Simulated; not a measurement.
Start of a relaxation of LaSc3F2:

```
CELL_PARAMETERS angstrom
2.87849 1.66190 3.68973
-2.87849 1.66190 3.68973
0.00000 -3.32379 3.68973
ATOMIC_POSITIONS crystal
La 0.50000 0.50000 0.50000
Sc 0.00000 0.00000 0.50000
Sc 0.50000 0.00000 0.00000
Sc 0.00000 0.50000 0.00000
F 0.31783 0.31783 0.31783
F 0.68217 0.68217 0.68217
```

These are results of an electronic-structure code, DFT PBE, scalar-relativistic, plane waves, PAW, not measurements. Cutoff 420 eV, Gaussian smearing, Γ-centred meshes. Cell and atoms relax first on a coarse mesh, the cell is then made exact in the group found at 0.06 to 0.08 Å, and last on a converged mesh; the steps can't lower the symmetry of their start. No spin polarisation.

A guess keeps its type if space group and coordination stay and the shape of the cell changes little (axis ratios within about 15 %, angles within 6°); the volume may change.

Q: Will the relaxed cell still be of the starting type?

A: It doesn't keep its type. The symmetry stays R-3m (No. 166). The volume per atom grows by 25.2 %, from 17.7 to 22.1 Å³. The shortest distance goes from 2.02 Å (La–F) to 2.13 Å (Sc–F). The ratio c/a of the conventional cell changes by a factor of 0.66. Counting neighbours within 15 % of an atom's shortest distance, the start has F 1, La 2, Sc 2 and the end F 3, La 2, Sc 2. In detail, at the end La has 2 F at 2.48 Å and 12 Sc at 3.56–3.65 Å; Sc is surrounded by 2 F at 2.13 Å, 4 La at 3.56–3.65 Å and 8 Sc at 3.56–3.65 Å; F is surrounded by 3 Sc at 2.13 Å and 1 La at 2.48 Å.

```cif
data_structure
_symmetry_space_group_name_H-M 'P 1'
_symmetry_Int_Tables_number 1
_cell_length_a 5.1016
_cell_length_b 5.1016
_cell_length_c 5.1016
_cell_angle_alpha 88.499
_cell_angle_beta 88.499
_cell_angle_gamma 88.499
_cell_volume 132.64
loop_
_atom_site_label
_atom_site_type_symbol
_atom_site_fract_x
_atom_site_fract_y
_atom_site_fract_z
_atom_site_occupancy
La1 La 0.50000 0.50000 0.50000 1
Sc1 Sc 0.00000 0.00000 0.50000 1
Sc2 Sc 0.50000 0.00000 0.00000 1
Sc3 Sc 0.00000 0.50000 0.00000 1
F1 F 0.22695 0.22695 0.22695 1
F2 F 0.77305 0.77305 0.77305 1
```

The last run used a 6×6×6 mesh for its 6-atom cell and Gaussian smearing of 0.10 eV. A later test with randomly moved atoms came back to the same energy, though modes that don't fit the test's cell weren't probed.

Wall times with 6 atoms in the input, where recorded: PBE single point, 10 s; PBE cell relaxation (2 runs), 20 to 59 s each. They ran on one thread of Intel Xeon at 2.7 GHz. Launch command: `dft run input.yaml --threads 1 --pin off --max-ram 2560MiB --backend cpu --events-out ev --progress --plain --runs-dir out`. This isn't a like-for-like benchmark. The hosts were shared, so the times are rough. The program was a development build.
